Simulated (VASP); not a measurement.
# Band-edge properties of Te2Mo (P-6m2)

The runs below take Te2Mo at its given cell and follow the band edges through several levels. The start is a computed cell from the Materials Project.

Method: LDA; plane waves and PAW (Te, Mo_sv), in the first sound run; inputs show where later runs differ, in VASP 6.6.1.

### 1. The starting structure

The structure is hexagonal, space group P-6m2 (No. 187). Conventional cell: a = 3.560 Å, b = 3.560 Å, c = 17.524 Å, α = 90.00°, β = 90.00°, γ = 120.00°. Nearest to Te lie 3 Mo at 2.73 Å. Nearest to Mo lie 6 Te at 2.73 Å. Farther neighbours and most contacts between anions are not listed.

As a file:

```xyz
3
Lattice="3.5602 0.0000 0.0000 -1.7801 3.0833 0.0000 0.0000 0.0000 17.5241" Properties=species:S:1:pos:R:3
Te    0.0000    2.0555   15.7341
Te    0.0000    2.0555    1.7900
Mo    0.0000    0.0000    0.0000
```

### 2. Relaxation of the atoms

The cell is kept as given; the atoms are relaxed first, so that no residual force shifts the band edges.

INCAR reads:

```
SYSTEM = Te2Mo
PREC = Accurate
ENCUT = 400
EDIFF = 1E-06
NELM = 100
ISMEAR = 0
SIGMA = 0.02
LREAL = .FALSE.
ALGO = Normal
GGA = CA
NBANDS = 19
LORBIT = 11
LWAVE = .FALSE.
LCHARG = .FALSE.
KPAR = 4
IBRION = 2
NSW = 40
ISIF = 2
EDIFFG = -0.005
```

POSCAR reads:

```
Te2Mo
1.0
    3.5602327790      0.0000000000      0.0000000000
   -1.7801163900      3.0832520300      0.0000000000
    0.0000000000      0.0000000000     17.5240580000
Te Mo
2 1
Direct
    0.3333333330      0.6666666670      0.8978550000
    0.3333333330      0.6666666670      0.1021450000
    0.0000000000      0.0000000000      0.0000000000
```

KPOINTS reads:

```
Automatic mesh
0
Gamma
10 10 2
0 0 0
```

Potentials, in the order of the species: Te and Mo_sv (LDA family, release 64).

The run is started by

```
> mpirun -np 4 vasp_std
```

Output:

```text
[banner, memory and clock lines left out]
running    4 mpi-ranks, on    1 nodes
 distrk:  each k-point on    1 cores,    4 groups
 distr:  one band on    1 cores,    1 groups

 POSCAR found type information on POSCAR TeMo
 POSCAR found :  2 types and       3 ions
 LDA part: xc-table for (Slater(with rela. corr.)+CA(PZ))
 , standard interpolation
 POSCAR, INCAR and KPOINTS ok, starting setup
 FFT: planning ... GRIDC
 FFT: planning ... GRID_SOFT
 FFT: planning ... GRID
 WAVECAR not read
 entering main loop
       N       E                     dE             d eps       ncg     rms          rms(c)
DAV:   1     0.109181308602E+03    0.10918E+03   -0.10535E+04  1496   0.907E+02
DAV:   2    -0.142696761593E+02   -0.12345E+03   -0.12029E+03  1420   0.210E+02
DAV:   3    -0.209991507142E+02   -0.67295E+01   -0.66757E+01  1408   0.410E+01
DAV:   4    -0.211586015642E+02   -0.15945E+00   -0.15918E+00  1528   0.646E+00
DAV:   5    -0.211601031970E+02   -0.15016E-02   -0.15016E-02  1409   0.686E-01    0.151E+01
DAV:   6    -0.207209275458E+02    0.43918E+00   -0.50326E+00  1126   0.135E+01    0.604E+00
DAV:   7    -0.206451303804E+02    0.75797E-01   -0.44569E+00  1176   0.111E+01    0.457E+00
DAV:   8    -0.204144650053E+02    0.23067E+00   -0.10657E+00  1177   0.580E+00    0.127E+00
DAV:   9    -0.204143297916E+02    0.13521E-03   -0.79934E-02  1312   0.154E+00    0.700E-01
DAV:  10    -0.204102491024E+02    0.40807E-02   -0.23063E-02  1190   0.967E-01    0.141E-01
DAV:  11    -0.204104129520E+02   -0.16385E-03   -0.84079E-04  1332   0.181E-01    0.852E-02
DAV:  12    -0.204105901707E+02   -0.17722E-03   -0.80743E-05  1219   0.472E-02    0.761E-02
DAV:  13    -0.204107482541E+02   -0.15808E-03   -0.51042E-04  1111   0.126E-01    0.533E-02
DAV:  14    -0.204108326265E+02   -0.84372E-04   -0.24249E-05  1253   0.218E-02    0.385E-02
DAV:  15    -0.204109165944E+02   -0.83968E-04   -0.57790E-05  1088   0.342E-02    0.463E-03
DAV:  16    -0.204109619652E+02   -0.45371E-04   -0.59612E-06  1175   0.730E-03    0.327E-03
DAV:  17    -0.204110274528E+02   -0.65488E-04   -0.46320E-06  1080   0.552E-03    0.520E-03
DAV:  18    -0.204110700094E+02   -0.42557E-04   -0.19447E-06   995   0.353E-03    0.280E-03
DAV:  19    -0.204110807146E+02   -0.10705E-04   -0.43083E-07   954   0.284E-03    0.619E-04
DAV:  20    -0.204110846525E+02   -0.39379E-05   -0.20131E-07   833   0.169E-03    0.119E-03
DAV:  21    -0.204110852743E+02   -0.62183E-06   -0.29961E-08   747   0.852E-04
   1 F= -.20411085E+02 E0= -.20411085E+02  d E =-.204111E+02
 curvature:   0.00 expect dE= 0.000E+00 dE for cont linesearch  0.000E+00
 trial: gam= 0.00000 g(F)=  0.132E-01 g(S)=  0.000E+00 ort = 0.000E+00 (trialstep = 0.100E+01)
 search vector abs. value=  0.132E-01
 bond charge predicted
       N       E                     dE             d eps       ncg     rms          rms(c)
DAV:   1    -0.204192670735E+02   -0.81824E-02   -0.29853E-01  1070   0.241E+00    0.409E-01
DAV:   2    -0.204200636762E+02   -0.79660E-03   -0.15366E-02  1134   0.627E-01    0.274E-01
DAV:   3    -0.204199529250E+02    0.11075E-03   -0.17279E-03  1291   0.248E-01    0.130E-01
DAV:   4    -0.204199572549E+02   -0.43299E-05   -0.84072E-04  1154   0.149E-01    0.775E-02
DAV:   5    -0.204199084924E+02    0.48763E-04   -0.28110E-04  1153   0.946E-02    0.851E-03
DAV:   6    -0.204199087930E+02   -0.30064E-06   -0.97441E-06  1243   0.185E-02
   2 F= -.20419909E+02 E0= -.20419909E+02  d E =-.882352E-02
 trial-energy change:   -0.008824  1 .order   -0.008787   -0.013172   -0.004403
 step:   1.4844(harm=  1.5022)  dis= 0.02646  next Energy=   -20.420979 (dE=-0.989E-02)
 bond charge predicted
       N       E                     dE             d eps       ncg     rms          rms(c)
DAV:   1    -0.204208329913E+02   -0.92450E-03   -0.70133E-02  1067   0.117E+00    0.193E-01
DAV:   2    -0.204210181022E+02   -0.18511E-03   -0.36781E-03  1122   0.310E-01    0.137E-01
DAV:   3    -0.204209867446E+02    0.31358E-04   -0.39575E-04  1288   0.119E-01    0.665E-02
DAV:   4    -0.204209888718E+02   -0.21272E-05   -0.16397E-04  1136   0.665E-02    0.355E-02
DAV:   5    -0.204209787481E+02    0.10124E-04   -0.62500E-05  1180   0.446E-02    0.434E-03
DAV:   6    -0.204209795852E+02   -0.83708E-06   -0.20982E-06   995   0.897E-03
   3 F= -.20420980E+02 E0= -.20420980E+02  d E =-.989431E-02
 curvature:  -0.75 expect dE=-0.168E-09 dE for cont linesearch -0.168E-09
 trial: gam=-0.00013 g(F)=  0.225E-09 g(S)=  0.000E+00 ort = 0.172E-05 (trialstep = 0.110E+01)
 search vector abs. value=  0.100E-09
 reached required accuracy - stopping structural energy minimisation
```

It took 30 s on 4 MPI ranks of Intel Xeon Platinum 8488C (Sapphire Rapids), shared host; peak memory 0.95 GiB; 1.9 min of CPU time.

The logs omit lines about the potential files and the build; timing stands in the text.

OUTCAR, selected parts (step 2):

```text
ion  position               nearest neighbor table
   1  0.333  0.667  0.898-   3 2.73   3 2.73   3 2.73   2 3.58
   2  0.333  0.667  0.102-   3 2.73   3 2.73   3 2.73   1 3.58
   3  0.000  0.000  0.000-   1 2.73   2 2.73   1 2.73   2 2.73   1 2.73   2 2.73

  LATTYP: Found a hexagonal cell.
 ALAT       =     3.5602327790
 C/A-ratio  =     4.9221663548

 Subroutine GETGRP returns: Found 12 space group operations
 (whereof 12 operations were pure point group operations)

The static configuration has the point symmetry D_3h.

 Found     28 irreducible k-points:

   k-points           NKPTS =     28   k-points in BZ     NKDIM =     28   number of bands    NBANDS=     19

   dimension x,y,z NGX =    24 NGY =   24 NGZ =  120
   dimension x,y,z NGXF=    48 NGYF=   48 NGZF=  240

   ENCUT  =  400.0 eV  29.40 Ry    5.42 a.u.   5.81  5.81 28.58*2*pi/ulx,y,z

   NELECT =      26.0000    total number of electrons

 k-points in reciprocal lattice and weights: Automatic mesh
   0.00000000  0.00000000  0.00000000       0.005
   0.10000000 -0.00000000  0.00000000       0.030
   0.20000000 -0.00000000  0.00000000       0.030
   0.30000000  0.00000000  0.00000000       0.030
   0.40000000 -0.00000000  0.00000000       0.030
   0.50000000 -0.00000000  0.00000000       0.015
   0.10000000  0.10000000  0.00000000       0.030
   0.20000000  0.10000000  0.00000000       0.060
   0.30000000  0.10000000  0.00000000       0.060
[...]
0.40000000  0.20000000  0.50000000       0.030
   0.30000000  0.30000000  0.50000000       0.030

 average (electrostatic) potential at core
       1 -94.8969       2 -94.8969       3 -81.5276

 E-fermi :  -0.1139

 k-point     1 :       0.0000    0.0000    0.0000
  band No.  band energies     occupation
    ...
      9      -1.9486      2.00000
     10      -1.6767      2.00000
     11      -1.1153      2.00000
     12      -1.1153      2.00000
     13      -0.4697      2.00000
     14       2.9318      0.00000
     15       2.9318      0.00000
     16       3.2601      0.00000
     17       3.2601      0.00000
     18       4.2922      0.00000
    ...

 k-point     2 :       0.1000   -0.0000    0.0000
  band No.  band energies     occupation
    ...
      9      -2.0351      2.00000
     10      -1.8360      2.00000
     11      -1.2930      2.00000
     12      -0.8933      2.00000
     13      -0.4983      2.00000
     14       2.4332      0.00000
     15       2.5466      0.00000
     16       2.9707      0.00000
     17       3.0621      0.00000
     18       4.5305      0.00000
    ...

 k-point     3 :       0.2000   -0.0000    0.0000
  band No.  band energies     occupation
    ...
      9      -2.6633      2.00000
     10      -1.6972      2.00000
     11      -1.5239      2.00000
     12      -0.9438      2.00000
     13      -0.6914      2.00000
     14       1.6636      0.00000
     15       2.0262      0.00000
     16       2.3565      0.00000
     17       3.3220      0.00000
     18       4.9408      0.00000
    ...

  Total       -1.9727166     -1.9727166     -0.0937567      0.0000000     -0.0000000      0.0000000
  in kB      -16.4305905    -16.4305905     -0.7808918      0.0000000     -0.0000000      0.0000000
  external PRESSURE =     -11.2140242 kB  Pullay stress =       0.0000000 kB

  energy-cutoff  :      400.00
  volume of cell :      192.36
      direct lattice vectors                 reciprocal lattice vectors
     3.560232779  0.000000000  0.000000000     0.280880510  0.162166438  0.000000000
    -1.780116390  3.083252030  0.000000000     0.000000000  0.324332877  0.000000000
     0.000000000  0.000000000 17.524058000     0.000000000  0.000000000  0.057064408

 POSITION                                       TOTAL-FORCE (eV/Angst)
 -----------------------------------------------------------------------------------
     -0.00000      2.05550     15.76052        -0.000000      0.000000      0.000048
     -0.00000      2.05550      1.76354         0.000000      0.000000     -0.000048
      0.00000      0.00000      0.00000         0.000000      0.000000      0.000000
 -----------------------------------------------------------------------------------
    total drift:                                0.000001     -0.000001     -0.000000

  FREE ENERGIE OF THE ION-ELECTRON SYSTEM (eV)
  ---------------------------------------------------
  free  energy   TOTEN  =       -20.4209795852 eV

  energy  without entropy=      -20.4209795852  energy(sigma->0) =      -20.42097959

 reached required accuracy - stopping structural energy minimisation

 total charge
# of ion       s       p       d       tot
------------------------------------------
    1        1.389   1.994   0.064   3.447
    2        1.389   1.994   0.064   3.447
    3        2.261   6.149   4.008  12.419
--------------------------------------------------
tot          5.039  10.137   4.137  19.312

[... 3 further parts left out ...]
```

The gap is read on the k-mesh alone, so it is an upper bound where the band edges lie off the mesh. The run keeps the 12 symmetry operations of its start, so it cannot find a distortion of lower symmetry.

The steps of the relaxation:

```csv
step,energy less that of the first step (eV),largest force (eV/Å)
1,0.0000,0.3695
2,-0.0088,0.1235
3,-0.0099,0.0000
```

The atoms that moved most (Å):

```csv
atom,dx,dy,dz,length
Te1,0.000,0.000,0.026,0.026
Te2,0.000,0.000,-0.026,0.026
```

The relaxed structure:

```xyz
3
Lattice="3.5602 0.0000 0.0000 -1.7801 3.0833 0.0000 0.0000 0.0000 17.5241" Properties=species:S:1:pos:R:3
Te    0.0000    2.0555   15.7605
Te    0.0000    2.0555    1.7635
Mo    0.0000    0.0000    0.0000
```

This step gave:

```
SCF cycles                     : 33
electrons                      : 26
bands                          : 19
irreducible k-points           : 28
symmetry operations            : 12
free energy (TOTEN)            : -20.42 eV
Fermi energy                   : -0.1139 eV
pressure                       : -1.121 GPa
metallic                       : no
valence top at k               : 0.3, 0.3, 0
conduction bottom at k         : 0.3, 0.3, 0
least direct gap at k          : 0.3, 0.3, 0
gap on the k-mesh              : 1.207 eV
least direct gap on the k-mesh : 1.207 eV
```

The relaxation ends 3.3 meV an atom lower, with a largest force of 4.8e-5 eV/Å.

[end of part 1 of 11]

[Lines on the potential files, build, host, timing and source positions are cut from VASP's logs without a mark.]

[Logs are printed without paths, hosts, clocks, repeated set-up lines and the standing remarks that a program may print on its own settings, such as how far it seeks lower states.]

[Hosts, paths, dates, database ids (printed as entryN), source tags and the programs' standing remarks are cut or masked in the printed files.]

[In band tables of VASP the shares of atoms and orbitals are scaled to a sum of 1 inside the atoms' spheres.]

[Gaps and slopes under strain along one axis are those of the sampled path and mesh points; where strain splits equal valleys, another of them can be the edge.]
